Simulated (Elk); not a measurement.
Eigenvalues along a path: Y (bcc type)

```
cell (Å)
  -2.0526 2.0526 2.0526
  2.0526 -2.0526 2.0526
  2.0526 2.0526 -2.0526
atom  nuclear charge  fractional position
  1  39.00  0.0000 0.0000 0.0000
```

This is a prototype cell at a chosen volume, and whether it is the ground state is a separate question.

Computed with Elk 11.2.3 (with local patches); functional PBE, scalar-relativistic. Settings: a Γ-centred 13×13×13 k mesh, Fermi–Dirac smearing of 0.054 eV, R·Kmax = 7.5, lmax = 8, sphere radii Y 2.60 bohr, no spin polarisation. Methods: all-electron APW+lo with Dirac cores.

Elk's basis wasn't converged run by run.

Path points, in fractions of the reciprocal vectors: Γ (0.000, 0.000, 0.000), H (0.500, -0.500, 0.500), N (0.000, 0.000, 0.500), P (0.250, 0.250, 0.250). The distance column jumps between branches of the path. Levels in eV from the Fermi level; bands 2 to 10, counted from the lowest band of the run. The gap is zero.

```
# k(1/Å) point b2 b3 b4 b5 b6 b7 b8 b9 b10
0.000 Γ -22.70 -22.70 -22.70 -4.70 1.60 1.60 1.60 3.42 3.42
0.153 - -22.72 -22.71 -22.71 -4.58 1.57 1.57 1.66 3.20 3.49
0.306 - -22.76 -22.73 -22.73 -4.22 1.50 1.50 1.84 2.63 3.69
0.459 - -22.82 -22.76 -22.76 -3.66 1.46 1.46 1.90 2.14 3.93
0.612 - -22.89 -22.81 -22.81 -2.96 1.14 1.49 1.49 2.53 4.06
0.765 - -22.94 -22.86 -22.86 -2.21 0.43 1.67 1.67 3.01 3.90
0.918 - -22.99 -22.91 -22.91 -1.55 -0.19 2.01 2.01 3.54 3.61
1.071 - -23.01 -22.95 -22.95 -1.18 -0.68 2.52 2.52 3.61 4.07
1.224 - -23.02 -22.99 -22.99 -1.16 -1.04 3.20 3.20 4.09 4.55
1.378 - -23.02 -23.01 -23.01 -1.28 -1.26 4.05 4.05 4.78 4.89
1.531 H -23.02 -23.02 -23.02 -1.33 -1.33 5.01 5.01 5.01 5.14
1.685 - -23.03 -23.01 -23.01 -1.27 -1.26 3.90 3.98 5.03 5.15
1.840 - -23.05 -22.99 -22.97 -1.09 -1.07 2.78 2.93 5.08 5.12
1.994 - -23.08 -22.96 -22.90 -0.97 -0.75 2.01 2.01 5.02 5.18
2.149 - -23.11 -22.92 -22.83 -1.12 -0.35 1.24 1.90 4.78 5.29
2.304 - -23.14 -22.88 -22.76 -1.48 0.08 0.67 2.36 4.44 5.39
2.458 - -23.15 -22.86 -22.72 -1.79 0.32 0.44 3.01 4.10 5.47
2.613 N -23.16 -22.85 -22.70 -1.91 0.20 0.60 3.33 3.95 5.50
2.767 - -23.14 -22.84 -22.70 -2.02 0.26 0.50 3.35 3.89 5.11
2.922 - -23.08 -22.82 -22.70 -2.40 0.42 0.43 3.31 3.73 4.28
3.077 - -22.99 -22.79 -22.70 -3.01 0.63 0.66 3.17 3.41 3.57
3.231 - -22.89 -22.76 -22.70 -3.66 0.97 1.01 2.65 3.04 3.47
3.386 - -22.79 -22.73 -22.70 -4.22 1.27 1.37 2.08 3.07 3.43
3.541 - -22.72 -22.71 -22.70 -4.58 1.51 1.56 1.72 3.28 3.42
3.695 Γ -22.70 -22.70 -22.70 -4.70 1.60 1.60 1.60 3.42 3.42
3.851 - -22.73 -22.70 -22.70 -4.58 1.52 1.52 1.75 3.35 3.35
4.007 - -22.80 -22.71 -22.71 -4.21 1.27 1.27 2.17 3.26 3.26
4.163 - -22.89 -22.73 -22.73 -3.64 0.89 0.89 2.85 3.29 3.29
4.319 - -22.99 -22.75 -22.75 -2.92 0.48 0.48 3.44 3.44 3.76
4.475 - -23.05 -22.78 -22.78 -2.11 0.15 0.15 3.63 3.63 4.82
4.631 - -23.06 -22.82 -22.82 -1.28 -0.07 -0.07 3.82 3.82 5.90
4.787 - -23.04 -22.86 -22.86 -0.58 -0.18 -0.18 3.96 3.96 5.53
4.943 - -22.97 -22.91 -22.91 -0.21 -0.20 -0.20 4.04 4.04 4.81
5.021 P -22.93 -22.93 -22.93 -0.19 -0.19 -0.19 4.06 4.06 4.73
5.099 - -22.95 -22.95 -22.89 -0.26 -0.17 -0.17 4.04 4.04 4.80
5.255 - -22.98 -22.98 -22.81 -0.49 -0.14 -0.14 3.94 3.94 5.18
5.410 - -23.01 -23.01 -22.76 -0.59 -0.16 -0.16 3.75 3.75 5.62
5.566 - -23.03 -23.03 -22.76 -0.39 -0.27 -0.27 3.57 3.57 5.99
5.722 - -23.03 -23.03 -22.80 -0.49 -0.49 0.17 3.51 3.51 6.27
5.878 - -23.03 -23.03 -22.87 -0.78 -0.78 1.07 3.66 3.66 6.47
6.034 - -23.03 -23.03 -22.95 -1.07 -1.07 2.27 3.99 3.99 6.41
6.190 - -23.02 -23.02 -23.00 -1.26 -1.26 3.67 4.47 4.47 5.75
6.346 H -23.02 -23.02 -23.02 -1.33 -1.33 5.01 5.01 5.01 5.14
7.672 P -22.93 -22.93 -22.93 -0.19 -0.19 -0.19 4.06 4.06 4.73
7.748 - -22.96 -22.93 -22.89 -0.25 -0.20 -0.15 4.03 4.05 4.80
7.901 - -23.03 -22.91 -22.82 -0.65 -0.17 0.00 3.88 4.03 5.34
8.054 - -23.09 -22.89 -22.77 -1.19 -0.05 0.21 3.65 4.00 6.15
8.207 - -23.14 -22.87 -22.72 -1.63 0.09 0.43 3.45 3.97 5.84
8.360 - -23.16 -22.85 -22.70 -1.88 0.19 0.58 3.35 3.95 5.54
8.437 N -23.16 -22.85 -22.70 -1.91 0.20 0.60 3.33 3.95 5.50
```

Run time: the Elk run behind this took 11 s (wall time) on one thread of Arm Neoverse V1. The command was `OMP_NUM_THREADS=1 elk`. The host was shared with other jobs, which can slow a run.
